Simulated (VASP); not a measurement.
# Ge: energy and pressure at two fixed cells

Ge, R-3m (no. 166), 2 atoms in the cell. LDA (Wigner); PAW potentials Ge_d (LDA set).

The cell is changed on purpose: last atom moved by 0.05 Å along a1+a2+a3.

Second cell: the displaced cell, volume scaled by 1.03.

## Input

INCAR:
```
PREC = Accurate
ENCUT = 800
EDIFF = 1E-8
ISMEAR = 0
SIGMA = 0.02
LREAL = False
LASPH = True
GGA_COMPAT = False
ALGO = Normal
NELM = 150
ISIF = 2
LWAVE = False
LCHARG = False
GGA = WI
NBANDS = 21
KPAR = 2
ADDGRID = True
```

KPOINTS:
```
Automatic mesh
0
Gamma
  10 10 10
  0 0 0
```

POSCAR.step1:
```
Ge
1.0
    0.0000000000      2.8569208316      2.8569208316
    2.8569208316      0.0000000000      2.8569208316
    2.8569208316      2.8569208316      0.0000000000
Ge
2
Direct
    0.7500000000      0.7500000000      0.7500000000
    0.5051022300      0.5051022300      0.5051022300
```

POSCAR.step2:
```
Ge
1.0
    0.0000000000      2.8289100000      2.8289100000
    2.8289100000      0.0000000000      2.8289100000
    2.8289100000      2.8289100000      0.0000000000
Ge
2
Direct
    0.7500000000      0.7500000000      0.7500000000
    0.5051022300      0.5051022300      0.5051022300
```

Commands (each step's output is kept before the next begins):
```
cat potpaw_LDA.64/Ge_d/POTCAR > POTCAR
cp POSCAR.step1 POSCAR
mpirun -np 2 vasp_std > vasp.out
rm WAVECAR CHG
cp POSCAR.step2 POSCAR
mpirun -np 2 vasp_std > vasp.out
```

## Result

- Energy of the cell in POSCAR.step1 less that of the cell in POSCAR.step2 (eV/atom): -0.0010
- Pressure on the cell in POSCAR.step2 (GPa): 1.2
- Gap of the cell in POSCAR.step2 on the mesh (eV): 0.00

POSCAR.step1 is the displaced cell, volume scaled by 1.03; POSCAR.step2 is the given cell with its last atom moved by 0.05 A along a1+a2+a3, and the other values belong to it.

Limits: A zero gap at this level doesn't show that the crystal is a metal; one atom is displaced by 0.05 Å on purpose; pressure, forces and gap belong to that cell (POSCAR.step2), and the energy difference is that of POSCAR.step1 less this one.

VASP 6.6.1 took 136 s on 2 cores (AMD EPYC 9R45 (Zen 5)), a shared host.
